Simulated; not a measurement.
Elements on the sites of an ideal hcp lattice, at a guessed lattice constant:

```xyz
12
Lattice="4.4123 2.5474 0.0000 0.0000 5.0949 4.7064 4.4123 -2.5474 4.7064" Properties=species:S:1:pos:R:3 pbc="T T T"
Ti    4.4123   -0.8491    5.8830
Ti    2.9415    1.6983    5.8830
Ti    5.8831    1.6983    5.8830
Ti    4.4123    5.9440    3.5298
Ti    7.3538    0.8492    3.5298
Ti    2.9415    3.3966    3.5298
Ti    5.8830    3.3966    8.2362
Ti    4.4123    0.8491    3.5298
Nb    1.4708    4.2457    5.8830
Nb    4.4123    4.2457    5.8830
Nb    2.9415    1.6983    1.1766
Nb    5.8830    3.3966    3.5298
```

Cell and atoms were relaxed without symmetry on coarser meshes and computed once more. Level of theory: DFT PBE, scalar-relativistic, plane waves, PAW.

Cutoff 420 eV; k points 7×5×5 on the computed 12-atom cell (Γ-centred); Gaussian smearing, width 0.10 eV; no spin polarisation.

The relaxation ran on 3×2×2 (shifted) and then 5×4×3 k points with a smearing of 0.1 eV, from sites shaken by 0.02 Å.

Task: What does the relaxation give?

Result: A volume of 17.56 Å³/atom and no gap on the mesh. It lies 0.05 eV/atom above the elements' standard states (static lattices, no corrections for gases). The atoms leave their sites by 0.30 Å (root mean square) and 0.37 Å at most, and the cell stretches by up to 9.6 % at fixed volume.

```
Ti Nb
1.0
     4.45940    2.99987   -0.00528
     0.36902    5.35671    4.62126
     4.08077   -2.36170    4.62555
Ti Nb
8 4
Direct
  0.04052 0.30880 0.92427
  0.00363 0.65220 0.58778
  0.51922 0.48951 0.75761
  0.98061 0.67083 0.08157
  0.98483 0.01302 0.74238
  0.50817 0.51056 0.22750
  0.48528 0.86142 0.90892
  0.48502 0.17689 0.56492
  0.00578 0.99039 0.25891
  0.48962 0.82524 0.42514
  0.51892 0.15897 0.09741
  0.99651 0.33279 0.40278
```

Cost: 2 runs of about 7.8 core-minutes in all (earlier runs that led there not counted), on Arm Neoverse V2 (shared hosts).